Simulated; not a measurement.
# Ir: a short molecular-dynamics run, part 2 of 2

A trajectory of Ir, a randomly packed cell with 8 atoms that was not relaxed first: 30 steps of 1 fs at constant energy, with velocities drawn for 900 K.

DFT PBE, plane waves, PAW, scalar-relativistic, no spin polarisation. The steps go on from the part before.

### 3 The output, continued

Output, continued:

```text
preconditioner: auto → Kerker (q_TF=auto, 2.770 Å⁻¹)  [metal: Δε(μ)=0.019 eV  Ē_g=6.687 eV  σ=0.100 eV  W_gap=0.11  n_scr=44 (ndim 8)  ℏωp=28.3 eV  f_vac=0.000  D(μ)=7.51/eV (n_scr^D=72)]
SCF iter   2: F=-95475.910056 eV  HF=-95475.910056 eV  |F-HF|=4.07e-9  |Δ(HF+E_count)|=  7.86e-10  Δρ=2.02e-6  dr2=7.67e-9  ethr=5.88e-12  ⟨swp⟩=2.3  Hψ=4706  notcnv=0
SCF 12 converged in 2 iterations: F = -95475.910056 eV  dr2 = 7.67e-9
md step    11: t =    11.00 fs  T =   962.3 K  F+E_penalty+E_count = -95475.91005622 eV  E_kin = 0.870752 eV  conserved = -95475.03930439 eV  (2 SCF iters)
SCF iter   1: F=—  HF=-95475.911816 eV  |F-HF|=—  |Δ(HF+E_count)|=         —  Δρ=4.25e-6  dr2=2.60e-8  ethr=1.14e-10  ⟨swp⟩=1.2  Hψ=2012  notcnv=0  defer=39
preconditioner: auto → Kerker (q_TF=auto, 2.770 Å⁻¹)  [metal: Δε(μ)=0.019 eV  Ē_g=6.687 eV  σ=0.100 eV  W_gap=0.11  n_scr=44 (ndim 8)  ℏωp=28.3 eV  f_vac=0.000  D(μ)=7.54/eV (n_scr^D=74)]
SCF iter   2: F=—  HF=-95475.911816 eV  |F-HF|=—  |Δ(HF+E_count)|=  7.42e-10  Δρ=2.70e-6  dr2=1.40e-8  ethr=1.91e-11  ⟨swp⟩=1.0  Hψ=1805  notcnv=0  defer=39
SCF iter   3: F=-95475.911816 eV  HF=-95475.911816 eV  |F-HF|=1.44e-9  |Δ(HF+E_count)|=  8.88e-10  Δρ=1.31e-6  dr2=2.92e-9  ethr=5.88e-12  ⟨swp⟩=3.5  Hψ=3645  notcnv=0
SCF 13 converged in 3 iterations: F = -95475.911816 eV  dr2 = 2.92e-9
md step    12: t =    12.00 fs  T =   964.3 K  F+E_penalty+E_count = -95475.91181622 eV  E_kin = 0.872515 eV  conserved = -95475.03930083 eV  (3 SCF iters)
SCF iter   1: F=—  HF=-95475.913176 eV  |F-HF|=—  |Δ(HF+E_count)|=         —  Δρ=4.55e-6  dr2=2.63e-8  ethr=1.91e-10  ⟨swp⟩=1.0  Hψ=1957  notcnv=0  defer=39
preconditioner: auto → Kerker (q_TF=auto, 2.770 Å⁻¹)  [metal: Δε(μ)=0.019 eV  Ē_g=6.687 eV  σ=0.100 eV  W_gap=0.10  n_scr=44 (ndim 8)  ℏωp=28.3 eV  f_vac=0.000  D(μ)=7.58/eV (n_scr^D=74)]
SCF iter   2: F=-95475.913176 eV  HF=-95475.913176 eV  |F-HF|=3.20e-9  |Δ(HF+E_count)|=   1.78e-9  Δρ=2.50e-6  dr2=5.05e-9  ethr=5.88e-12  ⟨swp⟩=3.0  Hψ=5119  notcnv=0
SCF 14 converged in 2 iterations: F = -95475.913176 eV  dr2 = 5.05e-9
md step    13: t =    13.00 fs  T =   965.8 K  F+E_penalty+E_count = -95475.91317638 eV  E_kin = 0.873879 eV  conserved = -95475.03929702 eV  (2 SCF iters)
[... from here on, the SCF cycles and remarks between the steps are left out ...]
md step    14: t =    14.00 fs  T =   966.9 K  F+E_penalty+E_count = -95475.91419367 eV  E_kin = 0.874901 eV  conserved = -95475.03929300 eV  (3 SCF iters)
md step    15: t =    15.00 fs  T =   967.7 K  F+E_penalty+E_count = -95475.91492826 eV  E_kin = 0.875639 eV  conserved = -95475.03928882 eV  (2 SCF iters)
md step    16: t =    16.00 fs  T =   968.3 K  F+E_penalty+E_count = -95475.91544268 eV  E_kin = 0.876158 eV  conserved = -95475.03928455 eV  (2 SCF iters)
md step    17: t =    17.00 fs  T =   968.7 K  F+E_penalty+E_count = -95475.91580088 eV  E_kin = 0.876521 eV  conserved = -95475.03928027 eV  (2 SCF iters)
md step    18: t =    18.00 fs  T =   969.0 K  F+E_penalty+E_count = -95475.91606740 eV  E_kin = 0.876791 eV  conserved = -95475.03927603 eV  (2 SCF iters)
md step    19: t =    19.00 fs  T =   969.3 K  F+E_penalty+E_count = -95475.91630648 eV  E_kin = 0.877035 eV  conserved = -95475.03927186 eV  (2 SCF iters)
md step    20: t =    20.00 fs  T =   969.6 K  F+E_penalty+E_count = -95475.91658112 eV  E_kin = 0.877313 eV  conserved = -95475.03926781 eV  (6 SCF iters)
md step    21: t =    21.00 fs  T =   970.0 K  F+E_penalty+E_count = -95475.91695227 eV  E_kin = 0.877688 eV  conserved = -95475.03926393 eV  (2 SCF iters)
md step    22: t =    22.00 fs  T =   970.6 K  F+E_penalty+E_count = -95475.91747798 eV  E_kin = 0.878218 eV  conserved = -95475.03926032 eV  (3 SCF iters)
md step    23: t =    23.00 fs  T =   971.4 K  F+E_penalty+E_count = -95475.91821250 eV  E_kin = 0.878955 eV  conserved = -95475.03925701 eV  (2 SCF iters)
md step    24: t =    24.00 fs  T =   972.5 K  F+E_penalty+E_count = -95475.91920558 eV  E_kin = 0.879952 eV  conserved = -95475.03925404 eV  (3 SCF iters)
md step    25: t =    25.00 fs  T =   974.0 K  F+E_penalty+E_count = -95475.92050168 eV  E_kin = 0.881250 eV  conserved = -95475.03925148 eV  (2 SCF iters)
md step    26: t =    26.00 fs  T =   975.8 K  F+E_penalty+E_count = -95475.92213928 eV  E_kin = 0.882890 eV  conserved = -95475.03924937 eV  (2 SCF iters)
md step    27: t =    27.00 fs  T =   978.0 K  F+E_penalty+E_count = -95475.92415033 eV  E_kin = 0.884903 eV  conserved = -95475.03924780 eV  (2 SCF iters)
md step    28: t =    28.00 fs  T =   980.7 K  F+E_penalty+E_count = -95475.92655972 eV  E_kin = 0.887313 eV  conserved = -95475.03924678 eV  (2 SCF iters)
md step    29: t =    29.00 fs  T =   983.8 K  F+E_penalty+E_count = -95475.92938496 eV  E_kin = 0.890139 eV  conserved = -95475.03924630 eV  (2 SCF iters)
iter 1 solved again at ethr=1.76e-7 eV; its pass at ethr=3.10e-3 eV (dr2=2.39e-4 eV) is discarded
SCF iter   1: F=—  HF=-95475.932698 eV  |F-HF|=—  |Δ(HF+E_count)|=         —  Δρ=6.35e-4  dr2=2.86e-4  ethr=1.76e-7  ⟨swp⟩=3.0  Hψ=6619  notcnv=0
preconditioner: auto → Kerker (q_TF=auto, 2.770 Å⁻¹)  [metal: Δε(μ)=0.016 eV  Ē_g=6.691 eV  σ=0.100 eV  W_gap=0.09  n_scr=44 (ndim 8)  ℏωp=28.3 eV  f_vac=0.000  D(μ)=8.83/eV (n_scr^D=98)]
SCF iter   2: F=—  HF=-95475.932663 eV  |F-HF|=—  |Δ(HF+E_count)|=   3.59e-5  Δρ=3.42e-4  dr2=9.28e-5  ethr=1.76e-7  ⟨swp⟩=1.0  Hψ=1558  notcnv=0
SCF iter   3: F=—  HF=-95475.932637 eV  |F-HF|=—  |Δ(HF+E_count)|=   2.52e-5  Δρ=3.76e-5  dr2=2.79e-6  ethr=6.82e-8  ⟨swp⟩=2.4  Hψ=2256  notcnv=0
SCF iter   4: F=—  HF=-95475.932636 eV  |F-HF|=—  |Δ(HF+E_count)|=   1.40e-6  Δρ=7.95e-6  dr2=8.73e-8  ethr=2.05e-9  ⟨swp⟩=2.0  Hψ=2225  notcnv=0
iter 5 did not close the SCF: its close was put off for the readings that it lacked (scf_convergence_deferred on its scf_iter line)
SCF iter   5: F=-95475.932636 eV  HF=-95475.932636 eV  |F-HF|=3.73e-9  |Δ(HF+E_count)|=   3.90e-9  Δρ=1.72e-6  dr2=7.08e-9  ethr=6.42e-11  ⟨swp⟩=2.3  Hψ=2257  notcnv=0
SCF iter   6: F=-95475.932636 eV  HF=-95475.932636 eV  |F-HF|=1.60e-10  |Δ(HF+E_count)|=  5.38e-10  Δρ=4.60e-7  dr2=4.11e-10  ethr=5.20e-12  ⟨swp⟩=2.2  Hψ=5178  notcnv=0
SCF 31 converged in 6 iterations: F = -95475.932636 eV  dr2 = 4.11e-10
md step    30: t =    30.00 fs  T =   987.4 K  F+E_penalty+E_count = -95475.93263596 eV  E_kin = 0.893390 eV  conserved = -95475.03924633 eV  (6 SCF iters)
SCF converged after 6 iterations
Free energy (F): -95475.932636 eV
Harris-Foulkes:  -95475.932636 eV  (|F-HF|=1.60e-10)
Internal energy: -95475.888537 eV  (E = F + TS)
E sigma→0 (E₀):  -95475.910586 eV
Entropy (-TS):   -0.044099 eV (-5.512 meV/atom)
Fermi energy:    23.060158 eV
--- Per-component energies (eV) ---
  E_band       = -1013.875250
  E_kinetic    = 4998.293237
  E_local      = -10351.667568  (includes V_loc(G=0)·N_el)
  E_nonlocal   = 591.420766
  E_hartree    = 4005.943126
  E_xc         = -2144.928888
  E_vxc        = -2402.257066  (∫ρ·V_xc dr)
  E_paw        = -73791.998748  (= ΣΔE_a)
  E_vpaw       = -1861.551441  (= ΣTr[D̂ρ^β])
  E_aug_tail   = 0.000496  (compensation charges beyond the density's cutoff)
  E_ewald      = -18782.950959
  E_smearing   = -0.044099  (= −TS)
  E_closure    = -0.000000  (closes the sum)
  Σ components = -95475.932636   (vs F -95475.932636, Δ=0.00e0)
--- Forces (eV/Å), atoms counted from 1 ---
  atom   1  Ir    -0.06592508     0.09830668     0.49268956
  atom   2  Ir     0.92411150     0.87337585     1.37196027
  atom   3  Ir    -0.60840190     0.42987870    -1.96745431
  atom   4  Ir     0.42597008     1.66690086    -0.29360552
  atom   5  Ir    -0.99784312     1.07053551    -0.11788432
  atom   6  Ir    -0.66495107    -2.27615988    -0.49329254
  atom   7  Ir    -1.00511911    -0.32372457     0.96438332
  atom   8  Ir     1.99215876    -1.53911398     0.04320408
  max |Σ_I F_I| component: 8.34e-7 eV/Å
--- MD trajectory: 30 steps, t = 0.0 → 30.0 fs ---
  final state: T = 987.4 K   F+E_penalty+E_count = -95475.93263596 eV   E_kin = 0.893390 eV
  conserved energy: peak-to-peak 7.146e-5 eV (8.933e-6 eV/atom) over 30.0 fs
```

Wall time 4.6 min (2 threads of Arm Neoverse N1, shared host); peak memory 0.6 GiB.

### 4 The trajectory

One step in 3; energies are changes from step 0; msd is the mean square displacement from the start, the centre of mass held:

```tsv
time (fs)	T (K)	potential energy change (meV/atom)	total energy change (meV/atom)	msd Ir (Å²)
0.0	900	0.0	0.00	0.000
3.0	925	-2.9	0.00	0.000
6.0	944	-5.0	0.00	0.000
9.0	957	-6.4	0.00	0.001
12.0	964	-7.3	0.00	0.002
15.0	968	-7.7	0.00	0.002
18.0	969	-7.8	0.00	0.003
21.0	970	-7.9	0.01	0.005
24.0	973	-8.2	0.01	0.006
27.0	978	-8.8	0.01	0.008
30.0	987	-9.9	0.01	0.009
```

time (fs), T (K) and a bar:
```
      0.0        900 
      1.0        909 ###
      3.0        925 #########
      4.0        932 ###########
      5.0        939 #############
      7.0        949 #################
      8.0        953 ##################
      9.0        957 ####################
     10.0        960 #####################
     12.0        964 ######################
     13.0        966 #######################
     14.0        967 #######################
     16.0        968 #######################
     17.0        969 ########################
     18.0        969 ########################
     20.0        970 ########################
     21.0        970 ########################
     22.0        971 ########################
     23.0        971 #########################
     25.0        974 #########################
     26.0        976 ##########################
     27.0        978 ###########################
     29.0        984 #############################
     30.0        987 ##############################
```

### 5 Snapshots as a file

Extended XYZ, with forces in eV/Å:

```xyz
8
Lattice="5.387 -0.117 -0.013 0.338 5.582 -1.159 -0.090 -0.449 4.215" Properties=species:S:1:pos:R:3:forces:R:3 pbc="T T T" time_fs=4.0 T=932 dE=-0.0292
Ir    5.048    2.211    0.586   -0.750   -0.336   -0.534
Ir    4.056    2.938    2.778    1.402   -0.305    2.172
Ir    1.987    3.110    1.345    0.446   -0.438   -0.419
Ir    5.234    5.001    1.891    1.814    1.358   -0.617
Ir    1.531    1.728    3.284   -1.013    0.008   -0.330
Ir    3.301    0.809    1.706   -0.650   -0.772   -1.196
Ir    1.016    4.741   -0.256   -1.050    0.279    0.741
Ir    2.805    5.103    2.547   -0.200    0.206    0.184
8
Lattice="5.387 -0.117 -0.013 0.338 5.582 -1.159 -0.090 -0.449 4.215" Properties=species:S:1:pos:R:3:forces:R:3 pbc="T T T" time_fs=8.0 T=953 dE=-0.0482
Ir    5.046    2.208    0.585   -0.614   -0.250   -0.455
Ir    4.063    2.940    2.781    1.410   -0.060    2.213
Ir    2.001    3.107    1.355    0.173   -0.316   -0.826
Ir    5.239    4.998    1.885    1.587    1.428   -0.649
Ir    1.520    1.720    3.277   -1.039    0.232   -0.153
Ir    3.304    0.821    1.706   -0.652   -1.084   -1.149
Ir    1.016    4.731   -0.262   -1.100    0.139    0.880
Ir    2.791    5.116    2.553    0.235   -0.089    0.140
8
Lattice="5.387 -0.117 -0.013 0.338 5.582 -1.159 -0.090 -0.449 4.215" Properties=species:S:1:pos:R:3:forces:R:3 pbc="T T T" time_fs=11.0 T=962 dE=-0.0564
Ir    5.043    2.206    0.584   -0.516   -0.190   -0.376
Ir    4.069    2.941    2.785    1.402    0.117    2.210
Ir    2.011    3.104    1.362   -0.015   -0.213   -1.100
Ir    5.243    4.997    1.880    1.414    1.475   -0.658
Ir    1.510    1.714    3.272   -1.056    0.395   -0.052
Ir    3.305    0.829    1.706   -0.653   -1.308   -1.099
Ir    1.016    4.724   -0.265   -1.126    0.039    0.967
Ir    2.780    5.126    2.557    0.550   -0.314    0.109
8
Lattice="5.387 -0.117 -0.013 0.338 5.582 -1.159 -0.090 -0.449 4.215" Properties=species:S:1:pos:R:3:forces:R:3 pbc="T T T" time_fs=15.0 T=968 dE=-0.0613
Ir    5.040    2.203    0.583   -0.392   -0.114   -0.244
Ir    4.078    2.943    2.791    1.368    0.335    2.153
Ir    2.025    3.101    1.371   -0.234   -0.068   -1.412
Ir    5.250    4.995    1.873    1.184    1.531   -0.644
Ir    1.497    1.706    3.265   -1.072    0.598    0.035
Ir    3.307    0.840    1.704   -0.654   -1.587   -1.012
Ir    1.016    4.714   -0.270   -1.144   -0.083    1.050
Ir    2.766    5.139    2.563    0.944   -0.612    0.074
8
Lattice="5.387 -0.117 -0.013 0.338 5.582 -1.159 -0.090 -0.449 4.215" Properties=species:S:1:pos:R:3:forces:R:3 pbc="T T T" time_fs=19.0 T=969 dE=-0.0627
Ir    5.036    2.200    0.581   -0.282   -0.045   -0.083
Ir    4.088    2.945    2.799    1.302    0.527    2.031
Ir    2.039    3.098    1.379   -0.406    0.079   -1.656
Ir    5.257    4.995    1.865    0.962    1.577   -0.599
Ir    1.483    1.699    3.259   -1.078    0.778    0.066
Ir    3.309    0.849    1.702   -0.655   -1.834   -0.902
Ir    1.014    4.704   -0.273   -1.141   -0.184    1.092
Ir    2.754    5.151    2.569    1.297   -0.898    0.052
8
Lattice="5.387 -0.117 -0.013 0.338 5.582 -1.159 -0.090 -0.449 4.215" Properties=species:S:1:pos:R:3:forces:R:3 pbc="T T T" time_fs=22.0 T=971 dE=-0.0638
Ir    5.033    2.197    0.580   -0.210    0.002    0.055
Ir    4.096    2.947    2.806    1.230    0.649    1.897
Ir    2.049    3.095    1.384   -0.502    0.185   -1.793
Ir    5.263    4.996    1.860    0.804    1.607   -0.542
Ir    1.471    1.694    3.254   -1.072    0.890    0.053
Ir    3.309    0.855    1.700   -0.655   -1.992   -0.805
Ir    1.012    4.697   -0.275   -1.123   -0.245    1.092
Ir    2.745    5.159    2.573    1.529   -1.097    0.044
8
Lattice="5.387 -0.117 -0.013 0.338 5.582 -1.159 -0.090 -0.449 4.215" Properties=species:S:1:pos:R:3:forces:R:3 pbc="T T T" time_fs=26.0 T=976 dE=-0.0685
Ir    5.029    2.194    0.578   -0.129    0.056    0.263
Ir    4.108    2.950    2.817    1.099    0.780    1.663
Ir    2.062    3.092    1.389   -0.581    0.316   -1.913
Ir    5.272    4.999    1.851    0.606    1.641   -0.435
Ir    1.456    1.688    3.247   -1.048    1.004   -0.010
Ir    3.310    0.861    1.696   -0.658   -2.161   -0.660
Ir    1.009    4.687   -0.277   -1.078   -0.300    1.050
Ir    2.734    5.170    2.579    1.789   -1.336    0.042
8
Lattice="5.387 -0.117 -0.013 0.338 5.582 -1.159 -0.090 -0.449 4.215" Properties=species:S:1:pos:R:3:forces:R:3 pbc="T T T" time_fs=30.0 T=987 dE=-0.0790
Ir    5.025    2.191    0.576   -0.066    0.098    0.493
Ir    4.120    2.953    2.830    0.924    0.873    1.372
Ir    2.075    3.089    1.393   -0.608    0.430   -1.967
Ir    5.281    5.002    1.843    0.426    1.667   -0.294
Ir    1.439    1.683    3.241   -0.998    1.071   -0.118
Ir    3.310    0.866    1.692   -0.665   -2.276   -0.493
Ir    1.005    4.677   -0.278   -1.005   -0.324    0.964
Ir    2.724    5.180    2.585    1.992   -1.539    0.043
```

### 6 Summary of results

The summary covers parts 1 to 2.

| quantity | value |
| --- | --- |
| length | 30 steps of 1 fs |
| temperature, first and last step | 900 and 987 K |
| temperature, second half | mean 974 K, from 968 to 987 K |
| potential energy, second half | -8 meV/atom from the start |
| largest change of the total energy | 0.01 meV/atom |
| mean square displacement, second half | Ir 0.006 Å² |

The temperature starts at 900 K and averages 974 K in the second half, where it still rises, from 968 to 987 K; the start was no minimum (force components up to 2.1 eV/Å), and the potential energy that it sheds (8 meV/atom) turns into motion. The total energy strays from its start by at most 0.01 meV/atom, under 0.1 % of the mean kinetic energy, which is good for a step of 1 fs. Over the second half Ir atoms stand 0.1 Å (root mean square) from where they began, and the farthest move is 0.1 Å. Averages from a run of 30 fs with 8 atoms are rough.
